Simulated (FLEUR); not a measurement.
# GdO (P-6m2) in FLEUR: notebook

One crystal, GdO, is run at these levels: PBE+U; tasks: single point.

Everything below comes from runs of FLEUR MaX-R8.1 (later development tree). Logs are shortened: lines on timing, memory, paths and dates and some standing lists are left out, and cuts for length are marked.

### 1 The structure

The structure is hexagonal, space group P-6m2 (No. 187). Conventional cell: a = 3.113 Å, b = 3.113 Å, c = 3.038 Å, α = 90.00°, β = 90.00°, γ = 120.00°. Around Gd (site symmetry -6m2) lie 6 O at 2.35 Å. O (site symmetry -6m2) has 6 Gd at 2.35 Å as nearest neighbours.

The cell comes from a database or a generator and needn't be the stable form of this composition.

### 2 Single point, PBE+U, collinear spin, ferromagnetic start

inp.xml reads:

```xml
<?xml version="1.0" encoding="UTF-8" standalone="no"?>
<fleurInput fleurInputVersion="0.39">
   <comment>
      GdO                                                                                                 
   </comment>
   <calculationSetup>
      <cutoffs Kmax="4.44" Gmax="13.8" GmaxXC="13.8" numbands="0"/>
      <scfLoop itmax="100" minDistance="0.0002" maxIterBroyd="50" imix="Anderson" alpha="0.05" precondParam="0.0" spinf="2.0" sdNocoIR="T"/>
      <coreElectrons ctail="T" frcor="F" kcrel="0" coretail_lmax="0"/>
      <xcFunctional name="pbe" relativisticCorrections="F"/>
      <magnetism jspins="2"/>
      <soc l_soc="F" theta="0.0" phi="0.0" spav="F"/>
      <expertModes spex="0" secvar="F"/>
      <geometryOptimization l_f="F" forcealpha="1.0" forcemix="BFGS" epsdisp="0.00001" epsforce="0.00001"/>
      <ldaU l_linMix="F" mixParam="0.05" spinf="1.0"/>
   </calculationSetup>
   <cell>
      <bzIntegration valenceElectrons="24.0" mode="gauss" fermiSmearingEnergy="0.00183747">
         <kPointListSelection listName="default-1"/>
         <!-- k-points included here -->
         <xi:include xmlns:xi="http://www.w3.org/2001/XInclude" href="kpts.xml"> </xi:include>
      </bzIntegration>
      <!-- symmetry operations included here -->
      <xi:include xmlns:xi="http://www.w3.org/2001/XInclude" href="sym.xml"> </xi:include>
      <bulkLattice scale="1.0">
         <bravaisMatrix>
            <row-1>    5.8832835436071385     0.0000000015117809     0.0000000000000000</row-1>
            <row-2>   -2.9416417731263773     5.0950730056239220     0.0000000000000000</row-2>
            <row-3>    0.0000000000000000     0.0000000000000000     5.7417932544255361</row-3>
         </bravaisMatrix>
      </bulkLattice>
   </cell>
   <atomSpecies>
      <species name="Gadolinium7.000" element="Gd" atomicNumber="64">
         <mtSphere radius="2.5" gridPoints="827" logIncrement="0.016"/>
         <atomicCutoffs lmax="10" lnonsphr="10"/>
         <electronConfig flipSpins="F">
            <coreConfig>(1s1/2) (2s1/2) (2p1/2) (2p3/2) (3s1/2) (3p1/2) (3p3/2) (4s1/2) (3d3/2) (3d5/2) (4p1/2) (4p3/2) (4d3/2) (4d5/2)</coreConfig>
            <valenceConfig>(5s1/2) (5p1/2) (5p3/2) (6s1/2) (4f5/2) (4f7/2) (5d3/2) (5d5/2)</valenceConfig>
            <stateOccupation state="(4f5/2)" spinUp="2.5" spinDown="0.5"/>
            <stateOccupation state="(4f7/2)" spinUp="4.0" spinDown="0.0"/>
            <stateOccupation state="(5d3/2)" spinUp="0.4" spinDown="0.0"/>
            <stateOccupation state="(5d5/2)" spinUp="0.6" spinDown="0.0"/>
         </electronConfig>
         <energyParameters s="6" p="5" d="5" f="4"/>
         <ldaU l="3" U="1" J="0.7" l_amf="F"/>
         <lo type="SCLO" l="0" n="5" eDeriv="0"/>
         <lo type="HELO" l="1" n="6" eDeriv="0"/>
         <lo type="HELO" l="1" n="6" eDeriv="1"/>
         <lo type="SCLO" l="2" n="5" eDeriv="2"/>
      </species>
      <species name="Oxygen (O)" element="O" atomicNumber="8">
         <mtSphere radius="1.62" gridPoints="537" logIncrement="0.02"/>
         <atomicCutoffs lmax="8" lnonsphr="8"/>
         <electronConfig flipSpins="F">
            <coreConfig>(1s1/2)</coreConfig>
            <valenceConfig>(2s1/2) (2p1/2) (2p3/2)</valenceConfig>
            <stateOccupation state="(2p1/2)" spinUp="0.666667" spinDown="0.666667"/>
            <stateOccupation state="(2p3/2)" spinUp="1.333333" spinDown="1.333333"/>
         </electronConfig>
         <energyParameters s="2" p="2" d="3" f="4"/>
         <lo type="SCLO" l="0" n="2" eDeriv="2"/>
         <lo type="SCLO" l="1" n="2" eDeriv="2"/>
         <lo type="SCLO" l="2" n="3" eDeriv="2"/>
      </species>
   </atomSpecies>
   <atomGroups>
      <atomGroup species="Gadolinium7.000">
         <relPos label="                   1">.0000000000 .0000000000 .0000000000</relPos>
         <force calculate="T" relaxXYZ="TTT"/>
      </atomGroup>
      <atomGroup species="Oxygen (O)">
         <relPos label="                   2">-1.000/3.000 1.000/3.000 1.000/2.000</relPos>
         <force calculate="T" relaxXYZ="TTT"/>
      </atomGroup>
   </atomGroups>
   <output dos="F" band="F" slice="F">
      <checks vchk="F" cdinf="F"/>
      <bandDOS minEnergy="-.5*Htr" maxEnergy="0.5*Htr" sigma="0.015" storeEVData="T"/>
      <vacuumDOS vacdos="F" integ="F" star="F" nstars="0" locx1="0.0" locy1="0.0" locx2="0.0" locy2="0.0" nstm="0" tworkf="0.0"/>
      <unfoldingBand unfoldBand="F" supercellX="1" supercellY="1" supercellZ="1"/>
      <plotting iplot="0" polar="F">
         <plot TwoD="T" vec1="  1.0  0.0  0.0" vec2="  0.0  1.0  0.0" vec3="  0.0  0.0  1.0" zero="  0.0  0.0  0.0" file="plot"/>
      </plotting>
      <chargeDensitySlicing numkpt="0" minEigenval="0.0" maxEigenval="0.0" nnne="0" pallst="F"/>
      <specialOutput eonly="F"/>
      <moessbauerParams electricFieldGradient="T" isomerShift="T" coreHyperfine="T" valenceHyperfine="T"/>
      <magneticCircularDichroism mcd="F" energyLo="-10.0" energyUp="0.0"/>
   </output>
  <!-- We include the file relax.xml here to enable relaxations (see documentation) -->
  <xi:include xmlns:xi="http://www.w3.org/2001/XInclude" href="relax.xml"> <xi:fallback/> </xi:include>
</fleurInput>
```

crystal.txt reads:

```
GdO
&input cartesian=F /
3.1132995766  0.0000000008  0.0000000000
-1.5566497890  2.6961965225  0.0000000000
0.0000000000  0.0000000000  3.0384261400
1.8897261246
1.0 1.0 1.0

2
64 0.0000000000  0.0000000000  0.0000000000 : 7.000
8 0.6666666667  0.3333333333  0.5000000000

&kpt div1=7 div2=7 div3=6 gamma=T /
```

Potentials or basis: all-electron, FLAPW.

On the command line:

```bash
$ inpgen -f crystal.txt -profile fastHighL
$ # inp.xml edited to the form shown
$ fleur_MPI
```

Log:

```text
Welcome to FLEUR        (www.flapw.de)
      MaX-Release 8.1          (www.max-centre.eu)

 ========== k-point set info ==========
 Selected k-point list: default-1
 k-point list type: mesh
 7 x 7 x 6
 Number of k points: 32

 ------------Calculation Setup---------------------------
 Number of MPI-tasks      :            1
 Number of PE/node        :            1
 Number of OMP-threads    :            1
 Most efficient MPI parallelization for:
           1           2           4           8          16          32
 Additional eigenvalue parallelization possible
 Number of basis functions:          304
 Approximate size of matrices (H+S) per k-point:         0.003 GB
 --------------------------------------------------------
 no density matrix found ... skipping LDA+U
 Reset of history
 Iteration:     1   Distance:      24.17040088 me/bohr^3
 Iteration:     2   Distance:      23.71276796 me/bohr^3
 Iteration:     3   Distance:      22.15378725 me/bohr^3
 Iteration:     4   Distance:      14.70716189 me/bohr^3
 Iteration:     5   Distance:      11.65039410 me/bohr^3
 Iteration:     6   Distance:       8.35950179 me/bohr^3
 Iteration:     7   Distance:       3.26901054 me/bohr^3
 Iteration:     8   Distance:       1.30099469 me/bohr^3
 Iteration:     9   Distance:       1.32986314 me/bohr^3
 Iteration:    10   Distance:       0.29275839 me/bohr^3
[... 17 lines left out ...]
 Iteration:    28   Distance:       0.04953840 me/bohr^3
 Iteration:    29   Distance:       0.06910688 me/bohr^3
 Iteration:    30   Distance:       0.01215105 me/bohr^3
 Iteration:    31   Distance:       0.00376080 me/bohr^3
 Iteration:    32   Distance:       0.00867622 me/bohr^3
 Iteration:    33   Distance:       0.00757632 me/bohr^3
 Iteration:    34   Distance:       0.00479421 me/bohr^3
 Iteration:    35   Distance:       0.00365399 me/bohr^3
 Iteration:    36   Distance:       0.00397919 me/bohr^3
 Iteration:    37   Distance:       0.00015413 me/bohr^3

 ********************************************************************
 Run finished successfully
 Stop message:
   all done
 ********************************************************************
```

Wall time 2.4 min (1 thread of Arm Neoverse V2, shared host); peak memory 0.12 GiB.

What came out:

```
Free energy                                           : -309010.1343 eV
Net moment                                            : 6.95 μB per cell
Site moments                                          : Gd +6.87; O -0.02 μB
Valence electrons inside the program's atomic spheres : Gd 15.82; O 5.27 (radii Gd 2.5, O 1.62 bohr)
```

Levels at points of the mesh, in eV from the Fermi level:
Spin up:
| k point | band 13 | band 14 | band 15 | band 16 | band 17 | band 18 |
| --- | --- | --- | --- | --- | --- | --- |
| (0.00, 0.00, 0.00) | -4.20 | -4.13 | -3.39 | -2.55 | 1.04 | 3.68 |
| (0.00, 0.00, 0.50) | -4.12 | -3.65 | -3.65 | 1.68 | 1.68 | 1.95 |
Spin down:
| k point | band 7 | band 8 | band 9 | band 10 | band 11 | band 12 |
| --- | --- | --- | --- | --- | --- | --- |
| (0.00, 0.00, 0.00) | -5.38 | -4.48 | -1.77 | -0.25 | 0.99 | 0.99 |
| (0.00, 0.00, 0.50) | -5.38 | -5.38 | 0.03 | 0.68 | 1.23 | 1.23 |

Eigenvalues of the final occupation matrices:
```tsv
site	spin	trace	eigenvalues
atom type 1	1	6.92	0.98 0.99 0.99 0.99 0.99 0.99 0.99
atom type 1	2	0.20	0.01 0.02 0.02 0.02 0.02 0.02 0.09
```

Core levels (eV from the Fermi level):
```
atom                                                                                                                                                                                                        levels
1 Gd  1s1/2 -50045.0, 2s1/2 -8252.7, 2p1/2 -7835.2, 2p3/2 -7139.4, 3s1/2 -1824.8, 3p1/2 -1644.0, 3p3/2 -1501.4, 4s1/2 -364.3, 3d3/2 -1189.3, 3d5/2 -1158.2, 4p1/2 -294.0, 4p3/2 -262.2, 4d3/2 -146.4, 4d5/2 -140.7
 2 O                                                                                                                                                                                                  1s1/2 -507.6
```

Caveat: with Gaussian smearing the program prints no entropy term, so the energy of a metal isn't a free energy; spin-orbit coupling is left out, which moves the levels of the heavy elements; a cell with one magnetic atom can't hold antiferromagnetic order, which such compounds often take. The state reached can hang on the start; a lower one may exist.

### 3 Single point, PBE+U, collinear spin, antiferromagnetic start (cell doubled along one axis)

inp.xml reads:

```xml
<?xml version="1.0" encoding="UTF-8" standalone="no"?>
<fleurInput fleurInputVersion="0.39">
   <comment>
      GdO                                                                                                 
   </comment>
   <calculationSetup>
      <cutoffs Kmax="4.44" Gmax="13.8" GmaxXC="13.8" numbands="0"/>
      <scfLoop itmax="100" minDistance="0.0002" maxIterBroyd="50" imix="Anderson" alpha="0.05" precondParam="0.0" spinf="2.0" sdNocoIR="T"/>
      <coreElectrons ctail="T" frcor="F" kcrel="0" coretail_lmax="0"/>
      <xcFunctional name="pbe" relativisticCorrections="F"/>
      <magnetism jspins="2"/>
      <soc l_soc="F" theta="0.0" phi="0.0" spav="F"/>
      <expertModes spex="0" secvar="F"/>
      <geometryOptimization l_f="F" forcealpha="1.0" forcemix="BFGS" epsdisp="0.00001" epsforce="0.00001"/>
      <ldaU l_linMix="F" mixParam="0.05" spinf="1.0"/>
   </calculationSetup>
   <cell>
      <bzIntegration valenceElectrons="48.0" mode="gauss" fermiSmearingEnergy="0.00183747">
         <kPointListSelection listName="default-1"/>
         <!-- k-points included here -->
         <xi:include xmlns:xi="http://www.w3.org/2001/XInclude" href="kpts.xml"> </xi:include>
      </bzIntegration>
      <!-- symmetry operations included here -->
      <xi:include xmlns:xi="http://www.w3.org/2001/XInclude" href="sym.xml"> </xi:include>
      <bulkLattice scale="1.0">
         <bravaisMatrix>
            <row-1>    5.8832835500322078     0.0000000000000000     0.0000000000000000</row-1>
            <row-2>   -5.8832835500322078    10.1901460017992118     0.0000000000000000</row-2>
            <row-3>    0.0000000000000000     0.0000000000000000     5.7417932544255361</row-3>
         </bravaisMatrix>
      </bulkLattice>
   </cell>
   <atomSpecies>
      <species name="Gadolinium7.000" element="Gd" atomicNumber="64">
         <mtSphere radius="2.5" gridPoints="827" logIncrement="0.016"/>
[... 37 lines left out ...]
            <stateOccupation state="(4f7/2)" spinUp="0.0" spinDown="4.0"/>
            <stateOccupation state="(5d3/2)" spinUp="0.0" spinDown="0.4"/>
            <stateOccupation state="(5d5/2)" spinUp="0.0" spinDown="0.6"/>
         </electronConfig>
         <energyParameters s="6" p="5" d="5" f="4"/>
         <ldaU l="3" U="1" J="0.7" l_amf="F"/>
         <lo type="SCLO" l="0" n="5" eDeriv="0"/>
         <lo type="HELO" l="1" n="6" eDeriv="0"/>
         <lo type="HELO" l="1" n="6" eDeriv="1"/>
         <lo type="SCLO" l="2" n="5" eDeriv="2"/>
      </species>
   </atomSpecies>
   <atomGroups>
      <atomGroup species="Gadolinium7.000">
         <relPos label="                   1">.0000000000 .0000000000 .0000000000</relPos>
         <force calculate="T" relaxXYZ="TTT"/>
      </atomGroup>
      <atomGroup species="Oxygen (O)">
         <relPos label="                   2">-1.000/3.000 1.000/6.000 1.000/2.000</relPos>
         <force calculate="T" relaxXYZ="TTT"/>
      </atomGroup>
      <atomGroup species="Gadolinium-7.000">
         <relPos label="                   3">.0000000000 1.000/2.000 .0000000000</relPos>
         <force calculate="T" relaxXYZ="TTT"/>
      </atomGroup>
      <atomGroup species="Oxygen (O)">
         <relPos label="                   4">-1.000/3.000 -1.000/3.000 1.000/2.000</relPos>
         <force calculate="T" relaxXYZ="TTT"/>
      </atomGroup>
   </atomGroups>
   <output dos="F" band="F" slice="F">
      <checks vchk="F" cdinf="F"/>
      <bandDOS minEnergy="-.5*Htr" maxEnergy="0.5*Htr" sigma="0.015" storeEVData="T"/>
      <vacuumDOS vacdos="F" integ="F" star="F" nstars="0" locx1="0.0" locy1="0.0" locx2="0.0" locy2="0.0" nstm="0" tworkf="0.0"/>
      <unfoldingBand unfoldBand="F" supercellX="1" supercellY="1" supercellZ="1"/>
      <plotting iplot="0" polar="F">
         <plot TwoD="T" vec1="  1.0  0.0  0.0" vec2="  0.0  1.0  0.0" vec3="  0.0  0.0  1.0" zero="  0.0  0.0  0.0" file="plot"/>
      </plotting>
      <chargeDensitySlicing numkpt="0" minEigenval="0.0" maxEigenval="0.0" nnne="0" pallst="F"/>
      <specialOutput eonly="F"/>
      <moessbauerParams electricFieldGradient="T" isomerShift="T" coreHyperfine="T" valenceHyperfine="T"/>
      <magneticCircularDichroism mcd="F" energyLo="-10.0" energyUp="0.0"/>
   </output>
  <!-- We include the file relax.xml here to enable relaxations (see documentation) -->
  <xi:include xmlns:xi="http://www.w3.org/2001/XInclude" href="relax.xml"> <xi:fallback/> </xi:include>
</fleurInput>
```

crystal.txt reads:

```
GdO
&input cartesian=F /
3.1132995800  0.0000000000  0.0000000000
-3.1132995800  5.3923930400  0.0000000000
0.0000000000  0.0000000000  3.0384261400
1.8897261246
1.0 1.0 1.0

4
64 0.0000000000  0.0000000000  0.0000000000 : 7.000
8 0.6666666667  0.1666666667  0.5000000000
64 0.0000000000  0.5000000000  0.0000000000 : -7.000
8 0.6666666667  0.6666666667  0.5000000000

&kpt div1=7 div2=4 div3=6 gamma=T /
```

Potentials or basis: all-electron, FLAPW.

On the command line:

```bash
$ inpgen -f crystal.txt -profile fastHighL
$ # inp.xml edited to the form shown
$ fleur_MPI
```

Log:

```text
Welcome to FLEUR        (www.flapw.de)
      MaX-Release 8.1          (www.max-centre.eu)

 ========== k-point set info ==========
 Selected k-point list: default-1
 k-point list type: mesh
 7 x 4 x 6
 Number of k points: 60

 ------------Calculation Setup---------------------------
 Number of MPI-tasks      :            1
 Number of PE/node        :            1
 Number of OMP-threads    :            1
 Most efficient MPI parallelization for:
           1           2           3           4           5           6          10          12          15          20          30          60
 Additional eigenvalue parallelization possible
 Number of basis functions:          604
 Approximate size of matrices (H+S) per k-point:         0.011 GB
 --------------------------------------------------------
 no density matrix found ... skipping LDA+U
 Reset of history
 Iteration:     1   Distance:      23.54352767 me/bohr^3
 Iteration:     2   Distance:      23.02785625 me/bohr^3
 Iteration:     3   Distance:      21.73980225 me/bohr^3
 Iteration:     4   Distance:      13.72151648 me/bohr^3
 Iteration:     5   Distance:      10.52410217 me/bohr^3
 Iteration:     6   Distance:       7.19807923 me/bohr^3
 Iteration:     7   Distance:       2.65669184 me/bohr^3
 Iteration:     8   Distance:       1.60552578 me/bohr^3
 Iteration:     9   Distance:       0.70356853 me/bohr^3
 Iteration:    10   Distance:       0.22205119 me/bohr^3
 Iteration:    11   Distance:       0.17030633 me/bohr^3
 Iteration:    12   Distance:       0.09471462 me/bohr^3
 Iteration:    13   Distance:       0.09813208 me/bohr^3
 Iteration:    14   Distance:       0.08432008 me/bohr^3
 Iteration:    15   Distance:       0.03954490 me/bohr^3
 Iteration:    16   Distance:       0.01249840 me/bohr^3
 Iteration:    17   Distance:       0.00827360 me/bohr^3
 Iteration:    18   Distance:       0.00540329 me/bohr^3
 Iteration:    19   Distance:       0.00136747 me/bohr^3
 Iteration:    20   Distance:       0.00127272 me/bohr^3
 Iteration:    21   Distance:       0.00034739 me/bohr^3
 Iteration:    22   Distance:       0.00042861 me/bohr^3
 Iteration:    23   Distance:       0.00009944 me/bohr^3

 ********************************************************************
 Run finished successfully
 Stop message:
   all done
 ********************************************************************
```

Run time: 15 min. Hardware: 1 thread of Arm Neoverse V2, shared host; peak memory 0.47 GiB.

What came out:

* Free energy: -618020.2927 eV
* Net moment: 0.00 μB per cell
* Site moments: Gd +6.89, -6.89; O -0.01, +0.01 μB
* Valence electrons inside the program's atomic spheres: Gd 15.82; O 5.27 (radii Gd 2.5, O 1.62 bohr)

Levels at points of the mesh, in eV from the Fermi level:
Spin up:
```
           k point  band 21  band 22  band 23  band 24  band 25  band 26  band 27  band 28
(0.00, 0.00, 0.00)    -4.25    -3.76    -3.67    -2.25    -1.58     0.22     0.85     0.99
(0.00, 0.00, 0.50)    -4.24    -3.91    -3.91     0.40     0.76     1.06     1.08     1.15
(0.00, 0.50, 0.00)    -4.13    -3.90    -3.82    -1.30    -0.59     0.19     0.89     0.90
(0.00, 0.50, 0.50)    -4.21    -4.01    -3.95    -0.12     0.42     0.68     0.96     1.01
```
Spin down:
```csv
k point,band 20,band 21,band 22,band 23,band 24,band 25,band 26,band 27,band 28,band 29
"(0.00, 0.00, 0.00)",-4.32,-4.25,-3.76,-3.67,-2.25,-1.58,0.22,0.85,0.99,1.01
"(0.00, 0.00, 0.50)",-4.30,-4.24,-3.91,-3.91,0.40,0.76,1.06,1.08,1.15,1.20
"(0.00, 0.50, 0.00)",-4.30,-4.13,-3.90,-3.82,-1.30,-0.59,0.19,0.89,0.90,1.06
"(0.00, 0.50, 0.50)",-4.24,-4.21,-4.01,-3.95,-0.12,0.42,0.68,0.96,1.01,1.19
```

Eigenvalues of the final occupation matrices:
| site | spin | trace | eigenvalues |
| --- | --- | --- | --- |
| atom type 1 | 1 | 6.92 | 0.98 0.98 0.99 0.99 0.99 0.99 1.00 |
| atom type 3 | 1 | 0.20 | 0.01 0.02 0.02 0.02 0.03 0.03 0.08 |
| atom type 1 | 2 | 0.20 | 0.01 0.02 0.02 0.02 0.03 0.03 0.08 |
| atom type 3 | 2 | 6.92 | 0.98 0.98 0.99 0.99 0.99 0.99 1.00 |

Core levels (eV from the Fermi level):
| atom | levels |
| --- | --- |
| 1 Gd | 1s1/2 -50045.0, 2s1/2 -8252.7, 2p1/2 -7835.3, 2p3/2 -7139.4, 3s1/2 -1824.9, 3p1/2 -1644.0, 3p3/2 -1501.4, 4s1/2 -364.3, 3d3/2 -1189.3, 3d5/2 -1158.2, 4p1/2 -294.0, 4p3/2 -262.2, 4d3/2 -146.4, 4d5/2 -140.7 |
| 2 O | 1s1/2 -507.6 |
| 3 Gd | 1s1/2 -50045.0, 2s1/2 -8252.6, 2p1/2 -7835.2, 2p3/2 -7139.3, 3s1/2 -1822.4, 3p1/2 -1641.8, 3p3/2 -1498.8, 4s1/2 -358.4, 3d3/2 -1187.4, 3d5/2 -1156.3, 4p1/2 -288.1, 4p3/2 -256.4, 4d3/2 -140.6, 4d5/2 -134.9 |
| 4 O | 1s1/2 -507.6 |

Caveat: with Gaussian smearing the program prints no entropy term, so the energy of a metal isn't a free energy; spin-orbit coupling is left out, which moves the levels of the heavy elements.
